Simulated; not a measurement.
The calculation used an electronic-structure code, DFT PBE, scalar-relativistic, plane waves, PAW. Settings: cutoff 420 eV, Γ-centred meshes spaced at most about 0.3 Å⁻¹, and about 0.25 Å⁻¹ or finer for metals (2π included), Gaussian smearing. No spin polarisation.

All energies are static (0 K, no zero-point motion).

Question: Which of these relaxed structures of Si2Ge2Ir is the lowest in energy?
A.

```
CELL_PARAMETERS angstrom
6.01435 0.00000 0.00000
-3.00718 5.20858 0.00000
0.00000 0.00000 8.12264
ATOMIC_POSITIONS crystal
Si 0.23710 0.67594 0.11929
Si 0.56116 0.32406 0.54737
Si 0.76290 0.43884 0.21404
Si 0.43884 0.76290 0.78596
Si 0.67594 0.23710 0.88071
Si 0.32406 0.56116 0.45263
Ge 0.23521 0.23618 0.21723
Ge 0.99903 0.76382 0.44944
Ge 0.00097 0.76479 0.88390
Ge 0.76479 0.00097 0.11610
Ge 0.23618 0.23521 0.78277
Ge 0.76382 0.99903 0.55056
Ir 0.45709 0.00000 0.33333
Ir 0.54291 0.54291 0.00000
Ir 0.00000 0.45709 0.66667
```

B.

```
CELL_PARAMETERS angstrom
5.96999 0.00000 0.00000
-2.98500 5.17017 0.00000
0.00000 0.00000 8.40261
ATOMIC_POSITIONS crystal
Si 0.23515 0.14109 0.17039
Si 0.09406 0.85891 0.49628
Si 0.90594 0.76485 0.83705
Si 0.76485 0.90594 0.16295
Si 0.14109 0.23515 0.82961
Si 0.85891 0.09406 0.50372
Ge 0.22365 0.54447 0.23063
Ge 0.67918 0.45553 0.43604
Ge 0.77635 0.32082 0.10270
Ge 0.32082 0.77635 0.89730
Ge 0.54447 0.22365 0.76937
Ge 0.45553 0.67918 0.56396
Ir 0.47515 0.00000 0.33333
Ir 0.52485 0.52485 0.00000
Ir 0.00000 0.47515 0.66667
```

C.

```
CELL_PARAMETERS angstrom
5.79349 0.00000 0.00000
0.00000 5.79349 0.00000
0.00000 0.00000 5.04554
ATOMIC_POSITIONS crystal
Si 0.64748 0.85252 0.24916
Si 0.14748 0.64748 0.24916
Si 0.35252 0.14748 0.24916
Si 0.85252 0.35252 0.24916
Ge 0.73735 0.76265 0.71894
Ge 0.26265 0.23735 0.71894
Ge 0.76265 0.26265 0.71894
Ge 0.23735 0.73735 0.71894
Ir 0.00000 0.00000 0.03380
Ir 0.50000 0.50000 0.03380
```

Answer: C. The next of these, A, lies 37 meV/atom higher. Forms: C P4bm; A P3_121; B P3_121. C holds Si–Si pairs (shortest 2.42 Å); A holds Ge–Ge pairs (shortest 2.58 Å); B holds Si–Si pairs (shortest 2.43 Å) and Ge–Ge pairs (shortest 2.55 Å). All come from invented guesses.

Spin–orbit coupling, which can matter for Ir, is left out. Cells relaxed within their symmetry can be saddle points. Some types were kept out of the candidates beforehand, so the set may lack a known form.
